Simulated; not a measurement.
How far is PAW off for BeF2?

```
Be F
1.0
     0.00000    2.28515    2.28515
     2.28515    0.00000    2.28515
     2.28515    2.28515    0.00000
Be F
1 2
Direct
  0.00000 0.00000 0.00000
  0.25000 0.25000 0.25000
  0.75000 0.75000 0.75000
```

Atom numbers follow the list: Be1, F2, F3.

The cell was built from the fluorite type and relaxed in the same program, and has space group Fm-3m; it needn't be a known or the stable phase.

All numbers are computed: DFT, PBE, PAW with the program's default frozen-core files, scalar-relativistic; DFT, PBE, all-electron PAW with datasets made for the crystal, scalar-relativistic; DFT, PBE, all-electron LAPW, scalar-relativistic.

For PAW: a Γ-centred 14×14×14 k mesh, Fermi–Dirac smearing of 0.05 eV, cutoff 420 eV, no spin polarisation. The crystal-made all-electron datasets (AE datasets) take a cutoff of 340 eV at this cell. LAPW targets a basis error of 0.5 meV/atom. The runs share mesh, smearing and spin set-up. Plane-wave (PAW) pressures include the program's estimate of the Pulay term.

Stress and pressure are positive in compression.

Levels count from the top of the valence band.

```csv
quantity,PAW,AE datasets,LAPW
pressure (GPa),0.00,0.03,0.04
band gap (eV),6.142,6.132,6.132
highest filled level at L (eV),-2.486,-2.486,-2.486
lowest empty level at L (eV),10.509,10.511,10.511
highest filled level at W (eV),-0.188,-0.188,-0.188
lowest empty level at W (eV),10.922,10.927,10.927
highest filled level at Γ (eV),-1.154,-1.153,-1.153
lowest empty level at Γ (eV),6.142,6.132,6.132
```

Run times: 3 timed runs behind this (inputs of 3 atoms) took 15 to 24 s of wall time each, on one thread of Intel Xeon Platinum 8259CL (Skylake/Cascade Lake). Launch command: `dft run input.yaml --threads 1 --pin off --max-ram 3072MiB --backend cpu --events-out ev --progress --plain --runs-dir out`. The hosts were shared, so the times are rough. The program was a development build.
